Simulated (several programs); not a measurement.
# Al2BiSb (ordering on zincblende) from semi-empirical methods to plane-wave DFT

Al2BiSb as one 4-atom ordering (R3m) on the zincblende lattice, relaxed with r2SCAN in the unnamed code, was computed with several methods. It is trigonal, R3m (No. 160); a = 4.434 Å, c = 21.704 Å in the conventional setting, 30.80 Å³ an atom. Around Sb lie 4 Al at 2.68–2.70 Å; around Bi lie 4 Al at 2.73–2.75 Å; around Al lie 3 Sb at 2.70 Å and 1 Bi at 2.75 Å; around Al lie 1 Sb at 2.68 Å and 3 Bi at 2.73 Å. Values at 0 K without nuclear motion; spin polarisation is off, and the phase may be a hypothetical one.

```cif
data_structure
_symmetry_space_group_name_H-M 'R3m:H'
_symmetry_Int_Tables_number 160
_cell_length_a 4.4341
_cell_length_b 4.4341
_cell_length_c 21.7038
_cell_angle_alpha 90.000
_cell_angle_beta 90.000
_cell_angle_gamma 120.000
_cell_volume 369.56
loop_
_atom_site_label
_atom_site_type_symbol
_atom_site_symmetry_multiplicity
_atom_site_Wyckoff_symbol
_atom_site_fract_x
_atom_site_fract_y
_atom_site_fract_z
_atom_site_occupancy
Sb1 Sb 3 a 0.00000 0.00000 0.00025 1
Bi1 Bi 3 a 0.33333 0.66667 0.16647 1
Al1 Al 3 a 0.33333 0.66667 0.03977 1
Al2 Al 3 a 0.66667 0.33333 0.21018 1
```

Gaps and times are for a single point on this cell; volume and bulk modulus come from each method's own relaxation or energy curve at fixed shape, which is too stiff where a cell has free coordinates or axes. Times are rough, from shared hosts (Arm Neoverse V1; NVIDIA H100 80GB HBM3). A dagger marks a closed or tiny gap in a crystal that DFT finds insulating: a failure of the method or a wrong SCF state. A double dagger marks a value from a curve with shape and coordinates held. PM7 (MOPAC), GFN1-xTB (tblite) treat a cluster of cells at its zone centre, which samples few k points: where these miss a band edge, the gap comes out too large for that reason alone. Gaps from k meshes are read at a limited set of points (mesh, symmetry points, PBE's band edges), so each method's own least gap may be somewhat smaller. xTB and the PM methods were fitted mostly to molecules, and can miss a solid's gap by electronvolts. Minimal bases can be far off for gaps. Times of the plane-wave ladder aren't listed, since it ran on unlike processors and cards. GLLB-SC's gap includes the derivative discontinuity. G0W0 is at finite bands, cutoff and mesh. d marks a direct gap, i an indirect one (no mark: not told apart), a dash a value that wasn't computed or didn't pass its checks.

```csv
method,kind,gap (eV),own volume (Å³/atom),bulk modulus (GPa),atoms computed,processor time
light PBE (260 eV and a coarse mesh),light plane-wave,0.31 d,–,–,4,2.9 s
PBE/single zeta (GPAW),small basis,0.17 d,–,–,4,–
GFN1-xTB (tblite),tight binding,0.00†,30.83‡,46‡,cluster,–
PBE/SZV (CP2K),small basis,0.67 d,32.01‡,48‡,4,–
PBE,semilocal,0.40 d,31.64,43‡,4,–
G0W0@r2SCAN (180 eV screening cutoff),many-body,1.15,–,–,4,–
r2SCAN,semilocal,0.85 d,30.80,50‡,4,–
PBE/DZVP (CP2K),small basis,0.50 d,31.74‡,44‡,4,–
G0W0@PBE (260 eV screening cutoff),many-body,0.90,–,–,4,–
PM7 (MOPAC),semi-empirical,3.72,–,–,cluster,–
GLLB-SC (GPAW),model potential,1.17,–,–,4,–
```

Against r2SCAN (0.85 eV) and with closed or daggered gaps left aside, the nearest gap at the points sampled is that of G0W0@PBE (260 eV screening cutoff) (+0.05 eV) and the farthest that of PM7 (MOPAC) (+2.87 eV). r2SCAN is only a yardstick of convenience: semilocal gaps usually lie below measured ones, which GLLB-SC and hybrids aim to mend.

Volumes against r2SCAN's: PBE +2.7 %.

Runs without a result: GFN2-xTB (tblite) (single point).

Spin-orbit coupling is left out, which matters wherever the heavy atoms make up the band edges.
